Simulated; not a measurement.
Method: DFT PBE, scalar-relativistic, plane waves, PAW. All cells share a 420 eV cutoff and Γ-centred k meshes spaced about 0.3 Å⁻¹ or finer (0.25 for metals, 2π included). No spin polarisation.

Temperature and zero-point effects are left out.

Compare these two cells of Hf5H2, each relaxed at this level.

1.

Space group P6_3/mmc (No. 194). a = 3.212 Å, b = 3.212 Å, c = 26.605 Å, α = 90.00°, β = 90.00°, γ = 120.00°
| atom | site | symmetry | x | y | z |
| --- | --- | --- | --- | --- | --- |
| Hf | 4f | 3m. | 0.3333 | 0.6667 | 0.0467 |
| Hf | 4f | 3m. | 0.6667 | 0.3333 | 0.1543 |
| Hf | 2c | -6m2 | 0.3333 | 0.6667 | 0.2500 |
| H | 4f | 3m. | 0.3333 | 0.6667 | 0.1230 |

2.

Space group P-3m1 (No. 164). a = 3.233 Å, b = 3.233 Å, c = 13.167 Å, α = 90.00°, β = 90.00°, γ = 120.00°
```json
{"atom": "Hf", "site": "1a", "symmetry": "-3m.", "x": "0.0000", "y": "0.0000", "z": "0.0000"}
{"atom": "Hf", "site": "2d", "symmetry": "3m.", "x": "0.6667", "y": "0.3333", "z": "0.7883"}
{"atom": "Hf", "site": "2d", "symmetry": "3m.", "x": "0.6667", "y": "0.3333", "z": "0.4013"}
{"atom": "H", "site": "2c", "symmetry": "3m.", "x": "0.0000", "y": "0.0000", "z": "0.1515"}
```

Problem. Which would you expect to be lower, and how large is the difference?

Solution. Cell 2 is lower, by 42 meV/atom. Cell 1 has space group P6_3/mmc (No. 194), 17.0 Å³/atom and no gap on its mesh; cell 2 has space group P-3m1 (No. 164), 17.0 Å³/atom and no gap. Counting Hf atoms around H (those within 1.25 times the shortest such distance or 1.15 times the sum of covalent radii), cell 1 and cell 2 both have H 4. Both come from trial cells of a structure search.

These runs have no spin–orbit coupling, which can matter for Hf. With hydrogen, zero-point motion can shift such differences by 10 meV/atom or more. With atoms moved at random, cell 2 came back. Cell 1 had no clear such test and can be a saddle point.

Wall time of the runs, where recorded: PBE cell relaxation (2 runs, 7 to 14 atoms), 1.9 to 7.3 min each on one thread; PBE phonon run, 8 min on 3 threads. They ran on Intel Xeon 6975P-C (Granite Rapids). Launch command of the longest: `dft run input.yaml --threads 3 --pin off --max-ram 7680MiB --backend cpu --events-out ev --progress --plain --runs-dir out`. The times give a sense of scale, and aren't a controlled comparison. The hosts were shared, so the times are rough. The program was a development build.
